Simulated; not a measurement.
C2F6 on a (001) slab of C (R-3m (No. 166)), a single plane, 1 a cell of 47.4 Å², relaxed and still whole (its atoms last):

```yaml
crystal:
  lattice:
    - [7.39515, 0.00000, 0.00000]
    - [-3.69757, 6.40439, 0.00000]
    - [0.00000, 0.00000, 20.42431]
  atoms:
    - { symbol: C, position: [0.55556, 0.44444, 0.39169] }
    - { symbol: C, position: [0.55630, 0.77821, 0.39192] }
    - { symbol: C, position: [0.55602, 0.11083, 0.39189] }
    - { symbol: C, position: [0.88964, 0.44486, 0.39193] }
    - { symbol: C, position: [0.88936, 0.77746, 0.39165] }
    - { symbol: C, position: [0.88892, 0.11107, 0.39183] }
    - { symbol: C, position: [0.22268, 0.44411, 0.39181] }
    - { symbol: C, position: [0.22223, 0.77776, 0.39184] }
    - { symbol: C, position: [0.22297, 0.11152, 0.39154] }
    - { symbol: C, position: [0.44452, 0.22233, 0.39166] }
    - { symbol: C, position: [0.44481, 0.55521, 0.39178] }
    - { symbol: C, position: [0.44526, 0.88927, 0.39194] }
    - { symbol: C, position: [0.77817, 0.22186, 0.39195] }
    - { symbol: C, position: [0.77860, 0.55594, 0.39178] }
    - { symbol: C, position: [0.77788, 0.88897, 0.39180] }
    - { symbol: C, position: [0.11194, 0.22258, 0.39166] }
    - { symbol: C, position: [0.11120, 0.55563, 0.39193] }
    - { symbol: C, position: [0.11147, 0.88852, 0.39161] }
    - { symbol: F, position: [0.00726, 0.89517, 0.54705] }
    - { symbol: C, position: [0.07446, 0.00763, 0.60239] }
    - { symbol: F, position: [0.21730, 0.97145, 0.63081] }
    - { symbol: F, position: [0.91205, 0.94732, 0.64334] }
    - { symbol: C, position: [0.17341, 0.24540, 0.58655] }
    - { symbol: F, position: [0.33912, 0.30700, 0.54698] }
    - { symbol: F, position: [0.03232, 0.28112, 0.55673] }
    - { symbol: F, position: [0.23598, 0.35708, 0.64216] }
```

Computed with DFT PBE+D3(BJ), scalar-relativistic, plane waves, PAW. Plane waves to 420 eV, a k mesh through Γ of 3×3×1 on the computed 26-atom cell and Gaussian smearing (0.05 eV); no spin polarisation. A dipole correction removes the field between periodic images along c.

It binds with 0.19 eV a molecule against the clean slab and the free molecule (no zero-point or thermal terms); its shortest contact is F–C 3.27 Å. Take first-order desorption with no barrier to adsorption, no reaction on the face and an assumed prefactor of 10^13 s⁻¹.

(1) How long does a molecule stay at 573 K?

(2) Where does its peak lie in a desorption experiment heated at 2 K/s?

(3) Is this physisorption or chemisorption?

Answers

(1) τ = ν⁻¹·exp(E/k_BT) with k_BT = 0.0494 eV: E/k_BT = 3.8, so τ ≈ 5×10^-12 s. At about one hit a site a second (10⁻⁶ mbar) the coverage is near τ × 1 s⁻¹, so a layer needs more than atmospheric pressure.

(2) The peak obeys E/(k_B·T_p²) = (ν/β)·exp(−E/k_BT_p). Solving gives T_p ≈ 73 K (E/k_BT_p = 30.1). An error of 0.1 eV in E moves it by about 39 K, and larger molecules have larger prefactors, which lowers it.

(3) The tightest contact, F–C 3.27 Å, is 2.46 times the sum of covalent radii, and deformation and lateral interaction add up to -0.02 eV; under 0.01 e cross the plane between them. This is physisorption.

Wall times, where recorded: PBE+D3(BJ) single point (3 runs, 8 to 26 atoms), 7.6 to 27 s each on 2 threads; PBE+D3(BJ) cell relaxation (2 atoms), 23 s on one thread; PBE+D3(BJ) relaxation (5 runs, 8 to 26 atoms), 11 s to 17 min each on 2 to 4 threads. They ran on various Arm Neoverse and Intel Xeon processors. Launch command of the longest: `dft run input.yaml --threads 2 --pin off --max-ram 6144MiB --backend cpu --events-out ev --progress --plain --runs-dir out`. Each time covers all that its run computed. The hosts were shared, so the times are rough. The program was a development build.
